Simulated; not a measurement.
Theory: DFT PBE, scalar-relativistic, plane waves, PAW. Settings: cutoff 420 eV, Γ-centred meshes spaced at most about 0.3 Å⁻¹ (2π included), Gaussian smearing. No spin polarisation.

Temperature and zero-point effects are left out.

Two relaxed structures of Mg2CdSe3:

A.

Space group I4/mmm (No. 139). a = 3.955 Å, b = 3.955 Å, c = 16.805 Å, α = 90.00°, β = 90.00°, γ = 90.00°
| atom | site | symmetry | x | y | z |
| --- | --- | --- | --- | --- | --- |
| Mg | 4e | 4mm | 0.5000 | 0.5000 | 0.1669 |
| Cd | 2a | 4/mmm | 0.0000 | 0.0000 | 0.0000 |
| Se | 4e | 4mm | 0.5000 | 0.5000 | 0.3304 |
| Se | 2b | 4/mmm | 0.5000 | 0.5000 | 0.0000 |

B.

Space group P-3m1 (No. 164). a = 3.954 Å, b = 3.954 Å, c = 9.686 Å, α = 90.00°, β = 90.00°, γ = 120.00°
```csv
atom,site,symmetry,x,y,z
Mg,2d,3m.,0.3333,0.6667,0.6628
Cd,1a,-3m.,0.0000,0.0000,0.0000
Se,1b,-3m.,0.0000,0.0000,0.5000
Se,2d,3m.,0.3333,0.6667,0.1758
```

Question: Which arrangement of the elements on these sites is preferred, and by what margin?

Answer: They are level within the accuracy (2 meV/atom apart, with B the lower in these runs). The two share one framework of sites and differ in which element sits where. A has Mg and Cd ordered on rock salt sites, space group I4/mmm (No. 139), 21.9 Å³/atom and a gap of 0.60 eV on its mesh; B has Mg and Cd ordered on rock salt sites, space group P-3m1 (No. 164), 21.9 Å³/atom and a gap of 0.88 eV. Counting Se atoms around Cd and Mg (those within 1.25 times the shortest such distance or 1.15 times the sum of covalent radii), A and B both have Mg 6, Cd 6. In A, Mg has 6 Se at 2.75–2.80 Å; Cd is surrounded by 6 Se at 2.80–2.85 Å; Se on a site of symmetry 4mm is surrounded by 5 Mg at 2.75–2.80 Å and 1 Cd at 2.85 Å; 1 more site not described. In B, around Mg lie 6 Se at 2.77 Å; Cd is surrounded by 6 Se at 2.85 Å; Se on a site of symmetry -3m is surrounded by 6 Mg at 2.77 Å; 1 more site not described. Both come from invented guesses. Shaken at random and relaxed again, B came back.

Kohn–Sham gaps at this level usually fall short of measured ones. Cells without such a test can be saddle points.
